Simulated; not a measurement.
Computed with an electronic-structure code, DFT PBE, scalar-relativistic, plane waves, PAW. Settings: cutoff 420 eV, Γ-centred meshes spaced at most about 0.3 Å⁻¹, and about 0.25 Å⁻¹ or finer for metals (2π included), Gaussian smearing. No spin polarisation in the final relaxations.

These are static total energies at zero pressure. All come from trial cells, and lower structures may exist.

**Question.** Which of these relaxed structures of LuHfO is the lowest in energy?
A.

```xyz
3
Lattice="3.5246 0.0000 0.0000 -1.7623 3.0524 0.0000 0.0000 0.0000 6.0880" Properties=species:S:1:pos:R:3 pbc="T T T"
Lu    1.7623    1.0175    0.0000
Hf    0.0000    0.0000    3.0440
O     0.0000    2.0349    3.0440
```

B.

```xyz
3
Lattice="3.3839 0.0000 0.0000 0.0000 3.3839 0.0000 0.0000 0.0000 4.3851" Properties=species:S:1:pos:R:3 pbc="T T T"
Lu    0.0000    0.0000    0.0000
Hf    1.6920    1.6920    2.1925
O     1.6920    1.6920    0.0000
```

C.

```xyz
6
Lattice="3.6180 0.0000 0.0000 0.0000 3.6180 0.0000 0.0000 0.0000 9.0235" Properties=species:S:1:pos:R:3 pbc="T T T"
Lu    0.0000    1.8090    3.2013
Lu    1.8090    0.0000    5.8222
Hf    0.0000    0.0000    0.0000
Hf    1.8090    1.8090    0.0000
O     0.0000    1.8090    5.3456
O     1.8090    0.0000    3.6779
```

**Answer.** B. It has space group P4/mmm (No. 123); the next, A, with space group P-6m2 (No. 187), lies 0.48 eV/atom higher. Counting O atoms around Hf and Lu (those within 1.25 times the shortest such distance or 1.15 times the sum of covalent radii, 1.27 where that leaves under three; the shortest distance is added where it exceeds 1.18 times the sum of covalent radii), the lowest has Lu 4, Hf 2 and the next has Lu 6 from 3.7 Å, Hf 3.

These runs have no spin–orbit coupling, which can matter for Hf. In P4/mmm, P-6m2 an odd number of electrons in the primitive cell allows no gap without spin; a larger cell or a magnetic state could open one. A magnetic state wasn't ruled out in cells without spin, among them P-6m2. Cells relaxed within their symmetry can be saddle points. Some types were kept out of the candidates beforehand, so the set may lack a known form.

Cost: 3 of the runs behind this (PBE cell relaxation; inputs of 3 to 6 atoms) took 2 to 5.5 min of wall time each, on one thread of Intel Xeon at 2.7 GHz. Launch command: `dft run input.yaml --threads 1 --pin off --max-ram 2560MiB --backend cpu --events-out ev --progress --plain --runs-dir out`. The hosts were shared with other jobs. The program was a development build.
